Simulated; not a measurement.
Level of theory: DFT PBE, scalar-relativistic, plane waves, PAW, and for the lanthanide a 4f-in-core norm-conserving potential. All cells share a 630 eV cutoff and Γ-centred k meshes spaced about 0.3 Å⁻¹ or finer (0.25 for metals, 2π included). No spin polarisation.

Temperature and zero-point effects are left out.

Two forms of DyY2O were relaxed alike.

A.

Space group P4/nmm:1 (No. 129). a = 4.453 Å, b = 4.453 Å, c = 10.716 Å, α = 90.00°, β = 90.00°, γ = 90.00°
```tsv
atom	site	symmetry	x	y	z
Y	2c	4mm	0.0000	0.5000	0.2373
Y	2b	-4m2	0.0000	0.0000	0.5000
Dy	2c	4mm	0.0000	0.5000	0.9030
O	2c	4mm	0.0000	0.5000	0.4440
```

B.

Space group Immm (No. 71). a = 3.587 Å, b = 4.772 Å, c = 10.912 Å, α = 90.00°, β = 90.00°, γ = 90.00°
```tsv
atom	site	symmetry	x	y	z
Y	4i	mm2	0.0000	0.0000	0.6530
Dy	2a	mmm	0.0000	0.0000	0.0000
O	2d	mmm	0.0000	0.5000	0.0000
```

Problem. Which form is favoured at zero pressure, and by what margin per atom?

Solution. B is lower, by 121 meV/atom. A has space group P4/nmm (No. 129), 26.6 Å³/atom and no gap on its mesh; B has space group Immm (No. 71), 23.3 Å³/atom and no gap. Counting Dy or Y atoms around O (for each partner element, those within 1.25 times its shortest distance or 1.15 times the sum of covalent radii, where it is the nearest in units of that sum or under 1.3), A has O 5 and B has O 6. The denser one is the lower, and pressure would at first widen the difference. Both come from trial cells of a structure search.

In Immm an odd number of valence electrons (the lanthanide is held trivalent, its 4f shell in the core) allows no gap without spin; another valence of the lanthanide, a larger cell or a magnetic state could open one. With atoms moved at random, B came back. A had no clear such test and can be a saddle point.

The lanthanide is trivalent by construction, without f bands, f moments or other valences.

Wall times, where recorded: PBE cell relaxation (2 runs, 4 to 8 atoms), 79 s to 3.2 min each on one thread; PBE phonon run, 19 min on 3 threads. They ran on Intel Xeon 6975P-C (Granite Rapids). Launch command of the longest: `dft run input.yaml --threads 3 --pin off --max-ram 8448MiB --backend cpu --events-out ev --progress --plain --runs-dir out`. Each time covers all that its run computed. The hosts were shared with other jobs. The program was a development build.
